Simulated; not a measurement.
Structure relaxation of In₂Au

The calculation used DFT PBE, scalar-relativistic, plane waves, PAW. Cutoff 420 eV, Γ-centred k mesh, Gaussian smearing, no spin polarisation in the final step.

The start puts In₂Au on the sites of a reported TbCd2 cell (P6/mmm, No. 191), with Au in place of Tb, In in place of Cd, at a guessed volume.

```
CELL_PARAMETERS angstrom
4.77177 0.00000 0.00000
-2.38588 4.13247 0.00000
0.00000 0.00000 3.35629
ATOMIC_POSITIONS crystal
In 0.33333 0.66667 0.50000
In 0.66667 0.33333 0.50000
Au 0.00000 0.00000 0.00000
```

Steps on the 6×6×6 mesh (3 atoms). 11 of 12 steps are shown, and the free energy counts from the last. Trial steps that were taken back and renewals of the plane-wave basis can be among the rows.

```
step  ΔF (meV/atom) V (Å³/atom) P (GPa)
   1           93.0        22.06     7.40
   2           28.7        24.46     0.06
   3           27.1        24.41     0.02
   4           23.5        24.22     0.09
   5           22.1        23.91     0.48
   6           13.6        23.81     0.56
   7           21.1        23.58     2.40
   8            5.7        24.48    -0.64
   9            4.6        24.28    -0.09
  10            0.2        24.28     0.30
  12            0.0        24.50    -0.01
```

Steps on the 12×12×16 mesh (3 atoms). 4 of 6 steps are shown, and the free energy counts from the last.

```
step  ΔF (meV/atom) V (Å³/atom) P (GPa)
   1           12.6        24.50    -0.36
   2            2.7        24.03     0.18
   3            0.0        24.11    -0.20
   6            0.0        24.01    -0.01
```

A final relaxation ran on a 12×12×16 mesh. The relaxed crystal, P6/mmm (No. 191):

```
In Au
1.0
     5.29406    0.00000    0.00000
    -2.64703    4.58479    0.00000
     0.00000    0.00000    2.96731
In Au
2 1
Cartesian
  0.0000 3.0565 1.4837
  2.6470 1.5283 1.4837
  0.0000 0.0000 0.0000
```

| Property | Result |
| --- | --- |
| Volume per atom | 24.01 Å³ |
| Density | 9.84 g/cm³ |
| Energy over the elements | 0.09 eV/atom |
| Gap on the 12×12×16 mesh | 0 eV (a metal) |

Energies over the elements count from the elements' standard structures at the same level, with no empirical corrections.

The final run used a 12×12×16 mesh on its 3-atom cell and 0.10 eV smearing. The k mesh leaves about 4 meV/atom of noise in metals. Spin–orbit coupling is left out.

Symmetry constrained the relaxation, so the result can be a saddle point.

Cost: 3 runs of about 1.6 core-minutes in all, on Intel Xeon Platinum 8581C (Emerald Rapids) (shared hosts).